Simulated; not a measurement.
Which arrangement of a defect in orthorhombic Pca2_1 HfO2 is lowest?

Calculated with an electronic-structure code (density functional theory, PAW, plane waves); no spin–orbit coupling unless a column names it. Supercell Hf30Bi2O64, charge 0, a = 10.457 Å, b = 10.035 Å, c = 10.083 Å, α = 90.00°, β = 90.00°, γ = 90.00°, the single k point (¼, ¼, ¼) without its symmetry partners. All starts hold the same atoms, so total energies compare directly. Each was relaxed with PBEsol in a fixed cell; other functionals are single points on PBEsol atoms.

Starts (places in fractions of the cell):
- start 1: Bi started on a Hf site and Bi started on a Hf site, 3.45 Å apart on the ideal sites at (0.516, 0.634, 0.624; 0.484, 0.866, 0.374)
- start 2: Bi started on a Hf site and Bi started on a Hf site, 8.83 Å apart on the ideal sites at (0.516, 0.634, 0.624; 0.016, 0.134, 0.124)
- start 3: Bi started on a Hf site and Bi started on a Hf site, 3.39 Å apart on the ideal sites at (0.516, 0.634, 0.624; 0.734, 0.634, 0.374)
- start 4: Bi started on a Hf site and Bi started on a Hf site, 3.50 Å apart on the ideal sites at (0.516, 0.634, 0.624; 0.266, 0.866, 0.624)

Task: Which start is likely to end lowest, and by about how much?

Result: PBEsol: start 1, by 0.04 eV over the next; HSE06: start 1, by 0.02 eV over the next.

```csv
start,PBEsol energy above the lowest (eV),HSE06 energy above the lowest (eV),"moment (μB; PBEsol, HSE06)",nearest atoms at the end (Å)
start 1,0.00,0.00,0 (no spin),"O 2.17, O 2.27, O 2.28, O 2.29"
start 2,0.11,0.12,0 (no spin),"O 2.17, O 2.28, O 2.29, O 2.31"
start 3,0.09,0.07,0 (no spin),"O 2.08, O 2.09, O 2.11, O 2.18"
start 4,0.04,0.02,0 (no spin),"O 2.08, O 2.12, O 2.14, O 2.17"
```

The functionals agree on the lowest. The two lowest structures lie within 0.02 eV by HSE06, inside the errors of such a cell. By HSE06, against the pair started farthest apart (start 2), the nearest (start 3) lies 0.04 eV lower, and the lowest (start 1) binds by 0.12 eV; the far pair isn't yet free of its partner and images.

Nearest atoms count from the first placed atom, else from the first vacant site. Each end is a point of small forces, not tested as a minimum, and a lower structure may exist that no start reached.

Time and hardware: 8 timed runs behind this (inputs of 96 atoms) took 9.2 to 51 s of wall time each (median 35 s), on one NVIDIA GB200 GPU, with 8 threads of Arm Neoverse V2. For example: PBEsol relaxation (3 runs), 9.2 to 14 s each; HSE06 single point (4 runs), 50 to 51 s each. Launch command: `dft run in.yaml --threads 8 --pin off --max-ram 118750MiB --runs-dir r --events-out ev --progress --plain --backend cuda --devices 0, --max-vram 170GiB`. Each time covers all that its run computed. The hosts were shared, so the times are rough. The program was a development build.
